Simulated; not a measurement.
A relaxation computed with an electronic-structure code, from input to last step.

```yaml
crystal:
  lattice:
    - [4.0039927988, 0.0, 0.0]
    - [-2.0019963994, 3.4675594804, 0.0]
    - [0.0, 0.0, 4.2257989005]
  atoms:
    - { symbol: Ni, position: [0.0, 0.0, 0.0], spin: 0.48 }
    - { symbol: Pt, position: [0.0, 0.0, 0.5], spin: 0.35 }
    - { symbol: Pt, position: [0.3333333333, 0.6666666667, 0.0] }
    - { symbol: Pt, position: [0.6666666667, 0.3333333333, 0.0] }
basis:
  ecutwfc: 420
kpoints:
  mp_grid: { grid: [6, 6, 4] }
hamiltonian:
  xc: pbe
scf:
  occupations: { method: gaussian, width: 0.1 }
  lower_state_search: "off"
output:
  forces: true
  stress: true
  eigenvalues: true
  populations: true
magnetization:
  spin_polarized: true
relax:
  adjacent_minimum: "off"
  f_tol: 0.04
  max_steps: 70
  cell: { stress_tol: 0.4 }
```

```bash
dft run input.yaml --threads 1 --pin off --max-ram 2560MiB --backend cpu --events-out ev --progress --plain --runs-dir out
```

These are results of an electronic-structure code, DFT PBE, scalar-relativistic, plane waves, PAW, not measurements.

Of 8 frames 7 are shown, positions in Å and forces in eV/Å; the SCF threshold varies from step to step. Steps run on the plane waves of an earlier cell, with a Pulay correction in the pressure. The basis is chosen afresh for the last frame, the zero of the energies, and at times for earlier ones too; energy and pressure step there, also at an unchanged geometry. Here that happened at step 6 (-10 meV/atom, 1.1 GPa); the frames before carry an error of that size.

```xyz
4
Lattice="4.0040 0.0000 0.0000 -2.0020 3.4676 0.0000 0.0000 0.0000 4.2258" Properties=species:S:1:pos:R:3:forces:R:3 pbc="T T T" step=1 free_energy_over_end_meV_per_atom=930.52 pressure_GPa=81.61
Ni    0.0000    0.0000    0.0000    0.0000    0.0000    0.0000
Pt    0.0000    0.0000    2.1129    0.0000    0.0000    0.0000
Pt    0.0000    2.3117    0.0000    0.0000    0.0000    0.0000
Pt    2.0020    1.1559    0.0000    0.0000    0.0000    0.0000
4
Lattice="4.1990 0.0000 0.0000 -2.0995 3.6365 0.0000 0.0000 0.0000 4.3584" Properties=species:S:1:pos:R:3:forces:R:3 pbc="T T T" step=2 free_energy_over_end_meV_per_atom=237.97 pressure_GPa=31.88
Ni    0.0000    0.0000    0.0000    0.0000    0.0000    0.0000
Pt    0.0000    0.0000    2.1792    0.0000    0.0000    0.0000
Pt    0.0000    2.4243    0.0000    0.0000    0.0000    0.0000
Pt    2.0995    1.2122    0.0000    0.0000    0.0000    0.0000
4
Lattice="4.3329 0.0000 0.0000 -2.1665 3.7524 0.0000 0.0000 0.0000 4.4840" Properties=species:S:1:pos:R:3:forces:R:3 pbc="T T T" step=3 free_energy_over_end_meV_per_atom=39.56 pressure_GPa=9.76
Ni    0.0000    0.0000    0.0000    0.0000    0.0000    0.0000
Pt    0.0000    0.0000    2.2420    0.0000    0.0000    0.0000
Pt    0.0000    2.5016    0.0000    0.0000    0.0000    0.0000
Pt    2.1665    1.2508    0.0000    0.0000    0.0000    0.0000
4
Lattice="4.4259 0.0000 0.0000 -2.2130 3.8330 0.0000 0.0000 0.0000 4.5682" Properties=species:S:1:pos:R:3:forces:R:3 pbc="T T T" step=4 free_energy_over_end_meV_per_atom=10.83 pressure_GPa=-1.05
Ni    0.0000    0.0000    0.0000    0.0000    0.0000    0.0000
Pt    0.0000    0.0000    2.2841    0.0000    0.0000    0.0000
Pt    0.0000    2.5553    0.0000    0.0000    0.0000    0.0000
Pt    2.2130    1.2777    0.0000    0.0000    0.0000    0.0000
4
Lattice="4.4146 0.0000 0.0000 -2.2073 3.8232 0.0000 0.0000 0.0000 4.5725" Properties=species:S:1:pos:R:3:forces:R:3 pbc="T T T" step=5 free_energy_over_end_meV_per_atom=10.25 pressure_GPa=-0.27
Ni    0.0000    0.0000    0.0000    0.0000    0.0000    0.0000
Pt    0.0000    0.0000    2.2862    0.0000    0.0000    0.0000
Pt    0.0000    2.5488    0.0000    0.0000    0.0000    0.0000
Pt    2.2073    1.2744    0.0000    0.0000    0.0000    0.0000
4
Lattice="4.4146 0.0000 0.0000 -2.2073 3.8232 0.0000 0.0000 0.0000 4.5725" Properties=species:S:1:pos:R:3:forces:R:3 pbc="T T T" step=6 free_energy_over_end_meV_per_atom=0.32 pressure_GPa=0.86
Ni    0.0000    0.0000    0.0000    0.0000    0.0000    0.0000
Pt    0.0000    0.0000    2.2862    0.0000    0.0000    0.0000
Pt    0.0000    2.5488    0.0000    0.0000    0.0000    0.0000
Pt    2.2073    1.2744    0.0000    0.0000    0.0000    0.0000
4
Lattice="4.4221 0.0000 0.0000 -2.2110 3.8296 0.0000 0.0000 0.0000 4.5825" Properties=species:S:1:pos:R:3:forces:R:3 pbc="T T T" step=8 free_energy_over_end_meV_per_atom=0.00 pressure_GPa=0.09
Ni    0.0000    0.0000    0.0000    0.0000    0.0000    0.0000
Pt    0.0000    0.0000    2.2913    0.0000    0.0000    0.0000
Pt    0.0000    2.5531    0.0000    0.0000    0.0000    0.0000
Pt    2.2110    1.2765    0.0000    0.0000    0.0000    0.0000
```

The start puts this composition into another compound's structure type, which needn't suit it. The cell swells from 14.7 to 19.4 Å³ an atom, so the end can be far from any stable crystal. At the end the space group is P6/mmm (tolerance 0.05 Å).

The run took 71 s on 1 thread of Arm Neoverse V2, on a shared host, peak memory 0.43 GiB.

The k mesh is coarse. Spin-orbit coupling is left out, which matters for the bands of heavy elements.